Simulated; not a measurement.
**SrO2 in the CaC2-type structure**

Method: PBEsol, scalar-relativistic; no spin polarisation; PAW, 420 eV, Γ-centred 12×12×12 mesh, 0.05 eV Gaussian smearing; PAW files: the program's generated set soft_2.

```
Sr O
1.0
    -1.75716    1.75716    3.30684
     1.75716   -1.75716    3.30684
     1.75716    1.75716   -3.30684
Sr O
1 2
Direct
  0.00000 0.00000 0.00000
  0.38819 0.38819 0.00000
  0.61181 0.61181 0.00000
```

The compound is reported in the structure type of the start.

The cell is relaxed to zero pressure at this level.

The cell has space group I4/mmm (read at 0.01 Å). In it the stress is -0.02, -0.02, 0.03, 0.00, 0.00, 0.00 GPa and the largest force component 0.000 eV/Å. Each change below starts from this cell, without further relaxation. Stress is in GPa, positive in compression, in the order xx, yy, zz, yz, xz, xy; energies are counted from the cell above.

What happens when atom 2 (O) is moved by 0.08 Å along x?

The energy changes by 3.1 meV per cell, and the force on it along the shift is -0.082 eV/Å (−F/u = 1.02 eV/Å²). Stress: 0.22, 0.29, -0.25, 0.00, 0.30, 0.00. The gap on the mesh goes from 2.75 eV to 2.82 eV.
```tsv
atom	Fx (eV/Å)	Fy	Fz
Sr1	0.139	0.000	0.019
O2	-0.082	0.000	0.039
O3	-0.057	0.000	-0.058
```
In a harmonic crystal the energy would rise by −½F·u = ½ × 1.02 × 0.08² eV = 3.3 meV, close to the run's value; the rest is anharmonic or numerical.

What stress follows from an engineering strain of -2 % in yz, atoms carried along?

0.03, -0.01, 0.03, 0.88, 0.00, 0.00 GPa; the energy changes by 2.2 meV per cell.
| atom | Fx (eV/Å) | Fy | Fz |
| --- | --- | --- | --- |
| Sr1 | 0.000 | 0.000 | 0.000 |
| O2 | 0.000 | -0.017 | 0.002 |
| O3 | 0.000 | 0.017 | -0.002 |
The change of the stress over the strain gives a clamped-atom stiffness of about 44 GPa for this component.
In a harmonic crystal the energy would rise by V(½Cε² − σ₀ε), with σ₀ the stress of the unstrained cell, = 2.2 meV, which matches.

Semilocal functionals underestimate band gaps, commonly by a third or more.

The O–O pair lies along the tetragonal axis, as expected for a peroxide ion with filled π* and empty σ* levels. Moving one oxygen sideways pushes its partner the opposite way, so the lattice resists rigid translation of the pair against Sr much more than its libration. This is the usual contrast between displacing a molecular anion in its cation cage and merely tilting it; axial compression of the O–O bond by Sr probably softens the tilt further. The axial forces pull the two oxygens together, as a stiff covalent bond does when slightly stretched. That stretch alone should lower σ* and narrow the gap, so the widening probably reflects changed interactions with the surroundings.

The yz shear exerts opposite transverse forces on the two oxygens, a torque on the peroxide unit. Because libration is soft, letting the ions rotate should reduce the shear stiffness noticeably below 44 GPa. The restoring responses support stability only against the distortions tested, not against zone-boundary tilt patterns.

Cost: 3 timed runs behind this (PBEsol single point; inputs of 3 atoms) took 8 to 15 s of wall time each, on 4 threads of Arm Neoverse N1. Launch command: `dft run input.yaml --threads 4 --pin off --max-ram 4096MiB --backend cpu --events-out ev --progress --plain --runs-dir out`. The hosts were shared with other jobs. The program was a development build.
